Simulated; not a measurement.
All numbers below come from DFT PBE, scalar-relativistic, plane waves, PAW. Settings: cutoff 420 eV, Γ-centred meshes spaced at most about 0.3 Å⁻¹, and about 0.25 Å⁻¹ or finer for metals (2π included), Gaussian smearing. No spin polarisation.

These are static total energies at zero pressure.

Task: Which of these relaxed structures of RbPd4N3 is the lowest in energy?
A.

```
Rb Pd N
1.0
     2.70549   -3.01924    0.00000
     2.70549    3.01924    0.00000
     0.00000    0.00000    9.14072
Rb Pd N
1 4 3
Cartesian
  0.0000 0.0000 0.0000
  1.3527 1.5096 5.8717
  1.3527 -1.5096 3.2690
  1.3527 1.5096 3.2690
  1.3527 -1.5096 5.8717
  2.7055 -0.5567 0.0000
  2.7055 0.5567 0.0000
  0.0000 0.0000 4.5704
```

B.

```
Rb Pd N
1.0
     9.29076    0.00000    0.00000
     0.00000    2.84109    2.78701
     0.00000   -2.84109    2.78701
Rb Pd N
1 4 3
Direct
  0.50000 0.56571 0.56571
  0.84014 0.42356 0.90030
  0.15986 0.90030 0.42356
  0.84014 0.90030 0.42356
  0.15986 0.42356 0.90030
  0.71917 0.15696 0.15696
  0.28083 0.15696 0.15696
  0.00000 0.66436 0.66436
```

C.

```
Rb Pd N
1.0
     2.76072   -3.20441    0.00000
     2.76072    3.20441    0.00000
     0.00000    0.00000    9.71301
Rb Pd N
1 4 3
Direct
  0.00000 0.00000 0.50000
  0.71588 0.28413 0.85675
  0.28413 0.71588 0.85675
  0.28413 0.71588 0.14325
  0.71588 0.28413 0.14325
  0.41249 0.58751 0.50000
  0.58751 0.41249 0.50000
  0.50000 0.50000 0.00000
```

D.

```
Rb Pd N
1.0
     3.74637    0.00000    0.00000
     0.00000    3.74637    0.00000
     0.00000    0.00000   10.35500
Rb Pd N
1 4 3
Direct
  0.00000 0.00000 0.50000
  0.50000 0.00000 0.76359
  0.00000 0.50000 0.23641
  0.50000 0.00000 0.11328
  0.00000 0.50000 0.88672
  0.50000 0.50000 0.18280
  0.00000 0.00000 0.00000
  0.50000 0.50000 0.81720
```

Result: B. The next of these, C, lies 15 meV/atom higher. Forms: B Amm2; C Cmmm; D P-4m2; A Cmmm. Counting N atoms around Pd and Rb (those within 1.25 times the shortest such distance or 1.15 times the sum of covalent radii; a plus sign parts nearer from farther groups; the shortest distance is added where it exceeds 1.18 times the sum of covalent radii; a slash parts the counts of unlike sites): B has Rb 2+4, Pd 2; C has Rb 6, Pd 1; D has Rb 8+2 from 4.2 Å, Pd 2/2+2; A has Rb 2+4, Pd 2. C holds N–N pairs as short as in free N₂ molecules (shortest 1.12 Å); A holds N–N pairs as short as in free N₂ molecules (shortest 1.11 Å) (bonds between like non-metal atoms; other contacts aren't counted). All come from invented guesses. Even the lowest of the cells shown lies +0.63 eV/atom against the elements.

For metals, differences of a few meV/atom aren't resolved. Cells relaxed within their symmetry can be saddle points. Some candidate types were left out of the draw beforehand, so a known form may be missing.
